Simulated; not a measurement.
Li₂IF, ordered on the rocksalt lattice (P4/mmm) with 4 atoms a cell at its r2SCAN geometry, run in a PAW code at 2 levels of theory. Non-magnetic throughout. Whether this structure exists isn't addressed.

The PBE+SOC input:
```yaml
crystal:
  lattice:
    - [3.888416022, 0.0, 0.0]
    - [0.0, 3.888416022, 0.0]
    - [0.0, 0.0, 5.1775255456]
  atoms:
    - { symbol: F, position: [0.0, 0.0, 0.0] }
    - { symbol: Li, position: [0.0, 0.0, 0.5] }
    - { symbol: I, position: [0.5, 0.5, 0.5] }
    - { symbol: Li, position: [0.5, 0.5, 0.0] }
kpoints:
  mp_grid: { grid: [6, 6, 6] }
  band_path:
    path:
      - [0.0, 0.0, 0.0]
      - [0.0, 0.5, 0.0]
      - [0.5, 0.5, 0.0]
      - [0.0, 0.0, 0.5]
      - [0.0, 0.5, 0.5]
      - [0.5, 0.5, 0.5]
    npoints: 1
hamiltonian:
  xc: pbe
scf:
  occupations: { method: fixed }
  n_extra_bands: 10
magnetization:
  noncollinear: true
  spin_orbit: true
output:
  forces: true
  stress: true
  eigenvalues: true
  write_density: true
  write_potential: true
  elf: true
  volumetric_format: npy
```

Main results, then, where recorded, the levels near the gap in eV from the Fermi energy (columns number the bands from 0), one row a point of the path (Γ, X, M, Z, R, A):
```
Crystal: 4 atoms, lattice volume = 78.283 Å³
Symmetry: 16 space group operations + 16 with time reversal
Magnetic group: BNS 123.340 (UNI 1000)
```
```
Basis set: ecut = 420 eV, 1545 PW (Γ)
k-points: 40 of 216
SCF converged after 9 iterations
Free energy (F): -8737.562726 eV
Fermi energy:    2.880346 eV
--- Stress (GPa, compression-positive) ---
        0.396298       0.000000       0.000000
        0.000000       0.396298       0.000000
        0.000000       0.000000       0.472670
  P = ⅓ Tr σ = 0.4218 GPa (4.218 kbar)
```
```tsv
band_24	band_25	band_26	band_27	band_28	band_29	band_30	band_31	band_32	band_33	band_34	band_35
-0.958	-0.958	-0.499	-0.499	-0.156	-0.156	4.468	4.468	6.270	6.270	6.342	6.342
-1.505	-1.505	-1.099	-1.099	-0.108	-0.108	6.075	6.075	6.620	6.620	7.029	7.029
-1.408	-1.408	-1.168	-1.168	-1.164	-1.164	5.119	5.119	7.387	7.387	7.412	7.412
-1.151	-1.151	-0.953	-0.953	-0.355	-0.355	6.248	6.248	6.611	6.611	7.209	7.209
-1.027	-1.027	-0.710	-0.710	0.000	0.000	4.142	4.142	5.999	5.999	7.152	7.152
-1.583	-1.583	-1.414	-1.414	-1.411	-1.411	5.809	5.809	6.157	6.157	6.161	6.161
```

The PBE+SOC gap is direct at R: 4.14 eV.

Question: Another run on the same cell gave
```
Basis set: ecut = 500 eV, 1987 PW (Γ)
k-points: 40 of 216
SCF converged after 7 iterations
Free energy (F): -8752.366430 eV
Fermi energy:    2.446176 eV
--- Stress (GPa, compression-positive) ---
        0.018766       0.000000       0.000000
        0.000000       0.018766       0.000000
        0.000000       0.000000      -0.030788
  P = ⅓ Tr σ = 0.0022 GPa (0.022 kbar)
```
```tsv
band_12	band_13	band_14	band_15	band_16	band_17
-0.806	-0.342	-0.342	5.268	6.999	7.126
-1.510	-1.123	-0.053	6.934	7.299	7.825
-1.410	-1.199	-1.199	5.854	8.026	8.026
-1.187	-0.570	-0.570	7.154	7.288	8.017
-0.984	-0.659	0.000	4.811	6.860	7.980
-1.600	-1.419	-1.396	6.537	6.809	6.809
```
Which level of theory and mesh gave it?

Answer: It is r2SCAN, on 6×6×6; the blocks that differ from the first input, but for the band path:
```yaml
hamiltonian:
  xc: r2scan
scf:
  occupations: { method: fixed }
  n_extra_bands: 5
```
(magnetization left out)
r2SCAN gives a direct gap of 4.81 eV at R. The mean stress is close to zero (0.00 GPa).

Totals of different functionals, or with and without spin-orbit coupling, can't be compared.

Only the levels marked +SOC include spin-orbit coupling.

Time and hardware: 5 timed runs behind this (inputs of 4 atoms) needed 3.5 to 29 s of wall time each (median 12 s), on 2 threads of Arm Neoverse V2. Among them: PBE band structure, 3.5 s; r2SCAN single point, 5.2 s; r2SCAN relaxation, 12 s; PBE relaxation, 29 s. Launch command: `dft run input.yaml --threads 2 --pin off --max-ram 2211MiB --backend cpu --events-out ev --progress --plain --runs-dir out`. Each time covers all that its run computed. The hosts were shared, so the times are rough. The program was a development build.
